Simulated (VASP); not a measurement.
# Pb (Pm-3n) in VASP: further runs, part 2 of 2

VASP 6.6.1.

### 5 Relaxation of cell and atoms, PBEsol

File INCAR:

```
ALGO = Fast ; EDIFF = 1E-6
EDIFFG = -0.04 ; ENCUT = 600
GGA = PS ; IBRION = 2
ISIF = 3 ; ISMEAR = 0
LASPH = True ; LCHARG = False
LREAL = False ; LWAVE = False
NELM = 100 ; NSW = 90
PREC = Accurate ; SIGMA = 0.1
```

File KPOINTS:

```
k-points
0
Gamma
  6 6 4
```

File POSCAR:

```
Pb
1.0
    4.5902493180      0.0000000000      0.0000000000
   -2.2951246590      3.9752725191      0.0000000000
    0.0000000000      0.0000000000      5.2077915092
Pb
3
Direct
    0.2254000000      0.0000000000      0.3333333333
    0.0000000000      0.2254000000      0.6666666667
    0.7746000000      0.7746000000      0.0000000000
```

Potentials or basis: VASP PAW PBE potentials, release 64 (Pb_d).

Launch:

```
> cat potpaw_PBE.64/Pb_d/POTCAR > POTCAR
> mpirun -np 1 vasp_std > vasp.out
```

OUTCAR:

```text
EDIFF = 1E-6
   EDIFFG = -0.04
   ENCUT = 600
   GGA = PS
   IBRION = 2
   ISIF = 3
   ISMEAR = 0
   LASPH = True
   LREAL = False
   NELM = 100
   NSW = 90
   PREC = Accurate

 ion  position               nearest neighbor table
   1  0.225  0.000  0.333-   3 2.49   2 2.49   3 3.61   3 3.61   2 3.61   2 3.61   2 3.91   3 3.91

   2  0.000  0.225  0.667-   3 2.49   1 2.49   3 3.61   3 3.61   1 3.61   1 3.61   1 3.91   3 3.91

   3  0.775  0.775  0.000-   1 2.49   2 2.49   1 3.61   2 3.61   2 3.61   1 3.61   1 3.91   2 3.91

  LATTYP: Found a hexagonal cell.
 ALAT       =     4.5902493180
 C/A-ratio  =     1.1345334749

  Lattice vectors:

 A1 = (   4.5902493180,   0.0000000000,   0.0000000000)
 A2 = (  -2.2951246590,   3.9752725191,   0.0000000000)
 A3 = (   0.0000000000,   0.0000000000,   5.2077915092)

Analysis of symmetry for initial positions (statically):
=====================================================================
 Subroutine PRICEL returns:
 Original cell was already a primitive cell.

 Routine SETGRP: Setting up the symmetry group for a
 hexagonal supercell.

 Subroutine GETGRP returns: Found  6 space group operations
 (whereof  2 operations were pure point group operations)
[... 163 lines left out ...]

 Free energy of the ion-electron system (eV)
  ---------------------------------------------------
  ext. energy  EPLUGINS =         0.00000000
  ---------------------------------------------------
  free energy    TOTEN  =        -7.92268574 eV

  energy without entropy =       -7.91145731  energy(sigma->0) =       -7.91707152

------------------------ aborting loop because EDIFF is reached ----------------------------------------

  FORCE on cell =-STRESS in cart. coord.  units (eV):
  Direction    XX          YY          ZZ          XY          YZ          ZX
  --------------------------------------------------------------------------------------
  -------------------------------------------------------------------------------------
  Total        9.0000049      9.0000049     15.8286871     -0.0000000     -0.0000000     -0.0000000
  in kB      151.7387696    151.7387696    266.8693545     -0.0000000     -0.0000000     -0.0000000
  external PRESSURE =     190.1156312 kB  Pullay stress =       0.0000000 kB
[... 1453 lines left out ...]
     24      11.3562      0.00000
     25      11.4797      0.00000

[... ionic steps 4 to 12 ...]

--------------------------------------- Ionic step       13  -------------------------------------------

 number of electron      42.0000006 magnetization

------------------------ aborting loop because EDIFF is reached ----------------------------------------
[... 69 lines left out ...]
--------------------------------------- Ionic step       15  -------------------------------------------

 number of electron      41.9999997 magnetization

 Free energy of the ion-electron system (eV)
  ---------------------------------------------------
  ext. energy  EPLUGINS =         0.00000000
  ---------------------------------------------------
  free energy    TOTEN  =       -11.38641803 eV

  energy without entropy =      -11.37368787  energy(sigma->0) =      -11.38005295

 E-fermi :   6.1192     XC(G=0):  -9.9654

 val. band max:        6.0770653132   @ k =   0.1667   0.1667   0.2500
 cond. band min:       6.1521183814   @ k =   0.3333   0.0000   0.5000
 fundamental gap:      0.0750530682
 Fermi energy:         6.1191888948
[... 700 lines left out ...]
  FREE ENERGIE OF THE ION-ELECTRON SYSTEM (eV)
  ---------------------------------------------------
  free  energy   TOTEN  =       -11.3864180272 eV

  energy  without entropy=      -11.3736878708  energy(sigma->0) =      -11.38005295

 reached required accuracy - stopping structural energy minimisation
```

Run time: 9.2 min. Hardware: 1 thread of Intel Xeon 6975P-C (Granite Rapids), shared host; peak memory 0.3 GiB.

Results:

```yaml
Free_energy: -11.3864 eV
Relaxed_volume: 32.19 Å³/atom
Relaxed_cell: a = 4.631 Å, b = 4.631 Å, c = 5.199 Å, α = 90.00°, β = 90.00°, γ = 120.00°
Space_group_after_relaxing_to_0.05_Å: R-3m (No. 166)
Energy_gained_by_relaxing: 1154.6 meV/atom
Ionic_steps: 15
Pressure_after_relaxing: 0.0 GPa
Largest_force_after_relaxing: 0.004 eV/Å
Band_gap_on_the_k_mesh: none (metal or under the smearing width)
```

Forces on the atoms (eV/Å):
```
Pb   0.004  0.000  0.000
Pb  -0.002  0.003  0.000
Pb  -0.002 -0.003  0.000
```

Stress tensor (GPa, compression positive):
```
 0.04  0.00  0.00
 0.00  0.04  0.00
 0.00  0.00 -0.08
```

The path:
```csv
step,energy change (eV),largest force (eV/Å),pressure (GPa),volume (Å³)
1,0.0000,6.7239,19.01,95.03
2,-1.6119,0.1520,-6.16,156.22
3,-2.6229,0.8113,-3.07,123.13
4,-2.6286,0.9088,-2.71,121.94
5,-2.6300,1.0015,-2.36,120.75
6,-2.8840,1.0018,-1.90,113.12
7,-3.2934,0.7768,3.53,92.17
8,-3.4130,0.2787,2.04,93.02
9,-3.4425,0.0639,1.52,93.58
10,-3.4369,0.1865,1.12,94.69
11,-3.4484,0.0482,1.28,94.07
12,-3.4608,0.0060,-0.05,96.72
13,-3.4608,0.0065,-0.11,96.78
14,-3.4618,0.0051,-0.04,96.73
15,-3.4637,0.0037,0.00,96.56
```

Final structure:
```xyz
3
Lattice="4.6309 0.0000 0.0000 -2.3154 4.0105 0.0000 0.0000 0.0000 5.1993" Properties=species:S:1:pos:R:3 pbc="T T T"
Pb    1.5429    0.0000    1.7331
Pb   -0.7715    1.3362    3.4662
Pb    1.5440    2.6742    0.0000
```

Caveat: the PAW data sets were made with another functional, which shifts forces and pressure a little.

### 6 The runs side by side

| task | cell | k mesh | cutoff (eV) | gap on the mesh (eV) | pressure (GPa) |
| --- | --- | --- | --- | --- | --- |
| single point | Pm-3n, 30.74 Å³/atom | 6 × 6 × 6 | 520 | none | -0.1 |
| single point | P4_2/mbc, 31.56 Å³/atom | 6 × 6 × 6 | 520 | none | -0.1 |
| single point | P3_121, 32.0 Å³/atom | 6 × 6 × 4 | 520 | none | -0.1 |
| relaxation of cell and atoms | relaxed | 6 × 6 × 4 | 600 | none | 0.0 |

Alike in all rows: level PBEsol; potentials or basis VASP PAW PBE potentials, release 64 (Pb_d); no spin polarisation; smearing gaussian 0.1 eV.

Every run on the cell as given and a fine mesh finds a metal.

Caveats: the PAW data sets were made with another functional, which shifts forces and pressure a little.

Absolute energies hang on the potentials; compare differences alone.
